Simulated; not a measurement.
All numbers below come from DFT PBE, scalar-relativistic, plane waves, PAW. Settings: cutoff 420 eV, Γ-centred meshes spaced at most about 0.3 Å⁻¹ (2π included), Gaussian smearing. No spin polarisation.

These are static total energies at zero pressure.

**Question.** Order these relaxed structures of YAl3N4 by energy, lowest first, with the energy over the lowest of them.
A.

```
CELL_PARAMETERS angstrom
4.38693 0.00000 0.00000
0.00000 4.38693 0.00000
0.00000 0.00000 4.38693
ATOMIC_POSITIONS crystal
Y 0.50000 0.50000 0.50000
Al 0.00000 0.00000 0.50000
Al 0.50000 0.00000 0.00000
Al 0.00000 0.50000 0.00000
N 0.50000 0.50000 0.00000
N 0.00000 0.50000 0.50000
N 0.50000 0.00000 0.50000
N 0.00000 0.00000 0.00000
```

B.

```
CELL_PARAMETERS angstrom
-2.24229 2.24229 4.16001
2.24229 -2.24229 4.16001
2.24229 2.24229 -4.16001
ATOMIC_POSITIONS crystal
Y 0.00000 0.00000 0.00000
Al 0.50000 0.50000 0.00000
Al 0.75000 0.25000 0.50000
Al 0.25000 0.75000 0.50000
N 0.72837 0.72837 0.00000
N 0.27163 0.27163 0.00000
N 0.50000 0.00000 0.50000
N 0.00000 0.50000 0.50000
```

C.

```
CELL_PARAMETERS angstrom
3.26809 0.00000 0.00000
0.00000 3.26809 0.00000
0.00000 0.00000 9.24102
ATOMIC_POSITIONS crystal
Y 0.50000 0.50000 0.00000
Al 0.00000 0.00000 0.72439
Al 0.00000 0.00000 0.27561
Al 0.50000 0.50000 0.50000
N 0.50000 0.00000 0.83835
N 0.00000 0.50000 0.16165
N 0.50000 0.00000 0.38830
N 0.00000 0.50000 0.61170
```

D.

```
CELL_PARAMETERS angstrom
-2.34668 2.34668 4.46799
2.34668 -2.34668 4.46799
2.34668 2.34668 -4.46799
ATOMIC_POSITIONS crystal
Y 0.50000 0.50000 0.00000
Al 0.00000 0.00000 0.00000
Al 0.25000 0.75000 0.50000
Al 0.75000 0.25000 0.50000
N 0.08359 0.08359 0.44238
N 0.35880 0.91641 0.00000
N 0.64120 0.64120 0.55762
N 0.91641 0.35880 0.00000
```

**Answer.** D (0 meV/atom), C (16 meV/atom), B (234 meV/atom), A (364 meV/atom). Forms: D I-42m; C P-4m2; B I4/mmm; A Pm-3m. Counting N atoms around Al and Y (those within 1.25 times the shortest such distance or 1.15 times the sum of covalent radii; a plus sign parts nearer from farther groups; a slash parts the counts of unlike sites): D has Y 4, Al 4; C has Y 4, Al 4; B has Y 6, Al 2+4/6; A has Y 6, Al 6. All come from invented guesses.

Cells relaxed within their symmetry can be saddle points. Some candidate types were left out of the draw beforehand, so a known form may be missing.
